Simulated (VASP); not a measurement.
HfSi2, 6 atoms in the cell. The structure is orthorhombic, space group Imma (No. 74). The conventional cell has a = 3.990 Å, b = 6.019 Å, c = 8.129 Å, α = 90.00°, β = 90.00°, γ = 90.00°. Around Hf (site symmetry mm2) lie 10 Si at 2.76 to 2.97 Å. Si (site symmetry m) has 4 Si at 2.34 to 2.63 Å as nearest neighbours. The cell was built by a generator and needn't be a form met in nature.

- Program: VASP 6.6.1
- Task: single point
- Functional: PBE
- Potentials or basis: VASP PAW PBE potentials, release 64 (Hf_pv, Si)
- Cutoff: 520 eV
- k mesh: 10 × 10 × 10
- Occupations: gaussian, width 0.1 eV
- Spin: no spin polarisation
- Dipole correction: no
- Further INCAR settings: ALGO = Fast; EDIFF = 1e-07; NBANDS = 27

Potentials or basis: VASP PAW PBE potentials, release 64 (Hf_pv, Si).

Run with:

```console
$ cat potpaw_PBE.64/Hf_pv/POTCAR potpaw_PBE.64/Si/POTCAR > POTCAR
$ mpirun -np 1 vasp_std > vasp.out
```

Hardware: 1 thread of Intel(R) Xeon(R) 6975P-C (Granite Rapids), on a shared host.

**Question.** Estimate the wall time of this run.

**Answer.** Run time: 6.3 min on 1 thread of Intel(R) Xeon(R) 6975P-C (Granite Rapids) (shared host), peak memory 0.51 GiB. Counts: scf iterations 17, k points 171.
